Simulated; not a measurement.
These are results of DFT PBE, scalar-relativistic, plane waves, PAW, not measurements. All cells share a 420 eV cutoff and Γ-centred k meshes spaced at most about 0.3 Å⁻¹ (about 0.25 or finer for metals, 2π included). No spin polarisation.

These are static total energies at zero pressure.

Compare these two cells of W2Cl, each relaxed at this level.

A.

```cif
data_structure
_symmetry_space_group_name_H-M 'P6/mmm'
_symmetry_Int_Tables_number 191
_cell_length_a 4.6506
_cell_length_b 4.6506
_cell_length_c 2.7951
_cell_angle_alpha 90.000
_cell_angle_beta 90.000
_cell_angle_gamma 120.000
_cell_volume 52.35
loop_
_atom_site_label
_atom_site_type_symbol
_atom_site_symmetry_multiplicity
_atom_site_Wyckoff_symbol
_atom_site_fract_x
_atom_site_fract_y
_atom_site_fract_z
_atom_site_occupancy
W1 W 2 d 0.33333 0.66667 0.50000 1
Cl1 Cl 1 a 0.00000 0.00000 0.00000 1
```

B.

```cif
data_structure
_symmetry_space_group_name_H-M 'P-3m1'
_symmetry_Int_Tables_number 164
_cell_length_a 3.2292
_cell_length_b 3.2292
_cell_length_c 6.1898
_cell_angle_alpha 90.000
_cell_angle_beta 90.000
_cell_angle_gamma 120.000
_cell_volume 55.90
loop_
_atom_site_label
_atom_site_type_symbol
_atom_site_symmetry_multiplicity
_atom_site_Wyckoff_symbol
_atom_site_fract_x
_atom_site_fract_y
_atom_site_fract_z
_atom_site_occupancy
W1 W 2 d 0.33333 0.66667 0.36858 1
Cl1 Cl 1 a 0.00000 0.00000 0.00000 1
```

Question: Which is lower in energy, and by how much?

Answer: B is lower, by 0.98 eV/atom. A has space group P6/mmm (No. 191), 17.5 Å³/atom and no gap on its mesh; B has space group P-3m1 (No. 164), 18.6 Å³/atom and no gap. Counting Cl atoms around W (those within 1.25 times the shortest such distance or 1.15 times the sum of covalent radii), A has W 6 and B has W 3. The lower one is the more open, so pressure narrows the difference. Even the lower one lies +0.40 eV/atom against the reference forms of the elements (uncorrected), so neither is stable at this level. Both come from invented guesses. The lowest form computed isn't among them: it has space group R-3m (No. 166), 18.0 Å³/atom and lies 9 meV/atom below the best shown.

These runs have no spin–orbit coupling, which can matter for W. In P6/mmm, P-3m1 an odd number of electrons in the primitive cell allows no gap without spin; a larger cell or a magnetic state could open one. A magnetic state wasn't ruled out in cells without spin, among them P6/mmm, P-3m1. Cells relaxed within their symmetry can be saddle points. Some structure types and database cells were kept out of the candidates from the start, so a known form may be missing.
